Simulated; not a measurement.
## AlSe3: from a trial structure to a relaxed crystal

The calculation used DFT PBE, scalar-relativistic, plane waves, PAW. Cutoff 420 eV, Γ-centred k mesh, Gaussian smearing, no spin polarisation in the final step.

The start puts AlSe3 on the ReO3 structure type (Pm-3m, No. 221), with Al in place of Re, Se in place of O, at a guessed volume.

```
CELL_PARAMETERS angstrom
4.90481 0.00000 0.00000
0.00000 4.90481 0.00000
0.00000 0.00000 4.90481
ATOMIC_POSITIONS crystal
Al 0.00000 0.00000 0.00000
Se 0.50000 0.00000 0.00000
Se 0.00000 0.50000 0.00000
Se 0.00000 0.00000 0.50000
```

Cell and atoms relax at zero pressure; the relaxation can't lower the symmetry of the start.

Formation energies are uncorrected and refer to the elements' standard structures at the same level.

Question: What does it relax into?

Answer: It keeps Pm-3m (No. 221). The result has the ReO3 structure. Conventional cell: a = 4.931 Å. Al is coordinated by 6 Se at 2.47 Å; around Se lie 2 Al at 2.47 Å.

```
Al Se
1.0
     4.93057    0.00000    0.00000
     0.00000    4.93057    0.00000
     0.00000    0.00000    4.93057
Al Se
1 3
Direct
  0.00000 0.00000 0.00000
  0.50000 0.00000 0.00000
  0.00000 0.50000 0.00000
  0.00000 0.00000 0.50000
```

Question: What are its volume, energy, density and gap?

Answer: The volume per atom is 29.97 Å³. The density is 3.66 g/cm³ and the energy over the elements is 0.17 eV/atom. The gap on the 10×10×10 mesh is 0 eV (a metal).

The final run used a 10×10×10 mesh on its 4-atom cell and 0.10 eV smearing. The k mesh leaves about 4 meV/atom of noise in metals. Symmetry constrained the relaxation, so the result can be a saddle point. The steps took about 25 core-seconds in all.